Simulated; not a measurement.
input.yaml

```yaml
crystal:
  lattice:
    - [0.0, 1.7519522834, 1.7519522834]
    - [1.7519522834, 0.0, 1.7519522834]
    - [1.7519522834, 1.7519522834, 0.0]
  atoms:
    - { symbol: Mn, position: [0.0, 0.0, 0.0] }
hamiltonian:
  xc: pbe
  pseudopotentials:
    kind: paw
    paw:
      Mn: "pseudopotentials/Mn.paw"
basis:
  ecutwfc: 420
  fft_grid_basis: typed
kpoints:
  mp_grid: { grid: [25, 25, 25], shift: [0, 0, 0] }
magnetization:
  spin_polarized: false
scf:
  occupations: { method: fermi_dirac, width: 0.1 }
```

and its output:

```
Engine: dft, x86_64-unknown-linux-gnu
Pseudopotentials: kind: paw
Pseudopotential: Mn, paw, valence charge 15, recommended cutoff 420 eV (normal) 
Functional definition: PBE
  parameter kappa = 0.804
  parameter beta = 0.06672455060314922
  exchange = pbe_x(kappa = kappa, mu = beta*pi^2/3)
  correlation = pbe_c(beta = beta)
Crystal: 1 atoms, lattice volume = 10.755 Å³
Basis set: ecut = 420 eV, 181 PW (Γ)
Bands: 12, of which v1, the nominal top of the filled ones, is band 8 counted from 1 (7 counted from 0)
Symmetry: 48 space group operations
Space group: Fm-3m (ITA 225), of the structure as read, at distance tolerance 2.2e-5 Å
k-points: 455 of 15625
Non-local potential: Mn, projectors of the file, l = 0: 3, l = 1: 2, l = 2: 3, l = 3: 1
PAW form: soft (Blöchl's): semilocal exchange-correlation on the pseudo side does not see the compensation charge
PAW one-centre angular grid: Mn, 590 points (default); XC on 64 Gauss nodes
Initial density: superposition of atomic densities (neutral atoms: chi_scale 0, normalization atom), corrected by the library's trained network
Initial wavefunctions: pseudopotential atomic-orbital guess
Functional: x = pbe(κ = 0.804, μ = 0.2195149727645171), c = pbe(β = 0.06672455060314922)
SCF iter   1: F=—  HF=-3898.782449 eV  |F-HF|=—  |Δ(HF+E_count)|=         —  Δρ=9.04e-3  dr2=2.98e-3  ethr=1.77e-3  ⟨swp⟩=4.2  Hψ=26357  notcnv=0
SCF iter   2: F=—  HF=-3898.782344 eV  |F-HF|=—  |Δ(HF+E_count)|=   1.06e-4  Δρ=4.97e-3  dr2=1.01e-3  ethr=1.98e-5  ⟨swp⟩=2.8  Hψ=12478  notcnv=0
SCF iter   3: F=—  HF=-3898.782147 eV  |F-HF|=—  |Δ(HF+E_count)|=   1.97e-4  Δρ=2.81e-3  dr2=2.86e-4  ethr=6.72e-6  ⟨swp⟩=2.8  Hψ=9678  notcnv=0
SCF iter   4: F=—  HF=-3898.782125 eV  |F-HF|=—  |Δ(HF+E_count)|=   2.21e-5  Δρ=1.20e-3  dr2=5.19e-5  ethr=1.91e-6  ⟨swp⟩=1.0  Hψ=5460  notcnv=0
SCF iter   5: F=—  HF=-3898.782120 eV  |F-HF|=—  |Δ(HF+E_count)|=   4.57e-6  Δρ=2.54e-4  dr2=2.28e-6  ethr=3.46e-7  ⟨swp⟩=1.1  Hψ=5509  notcnv=0
SCF iter   6: F=-3898.782120 eV  HF=-3898.782120 eV  |F-HF|=4.94e-9  |Δ(HF+E_count)|=   1.41e-7  Δρ=2.51e-5  dr2=1.82e-8  ethr=6.67e-10  ⟨swp⟩=2.0  Hψ=15705  notcnv=0
SCF 1 converged in 6 iterations: F = -3898.782120 eV  dr2 = 1.82e-8
SCF converged after 6 iterations
Free energy (F): -3898.782120 eV
Harris-Foulkes:  -3898.782120 eV  (|F-HF|=4.94e-9)
Internal energy: -3898.732803 eV  (E = F + TS)
E sigma→0 (E₀):  -3898.757462 eV
Entropy (-TS):   -0.049317 eV (-49.317 meV/atom)
Fermi energy:    20.311761 eV
--- Per-component energies (eV) ---
  E_band       = -157.655042
  E_kinetic    = 308.395651
  E_local      = -1562.096592  (includes V_loc(G=0)·N_el)
  E_nonlocal   = 236.266841
  E_hartree    = 650.332590
  E_xc         = -115.852044
  E_vxc        = -148.478740  (∫ρ·V_xc dr)
  E_paw        = -1296.060064  (= ΣΔE_a)
  E_vpaw       = -292.412635  (= ΣTr[D̂ρ^β])
  E_aug_tail   = -0.000009  (compensation charges beyond the density's cutoff)
  E_ewald      = -2119.719175
  E_smearing   = -0.049317  (= −TS)
  E_closure    = -0.000000  (closes the sum)
  Σ components = -3898.782120   (vs F -3898.782120, Δ=0.00e0)
```

Cost: the run behind this took 4.9 s on one thread (processor not recorded). The program was a development build.
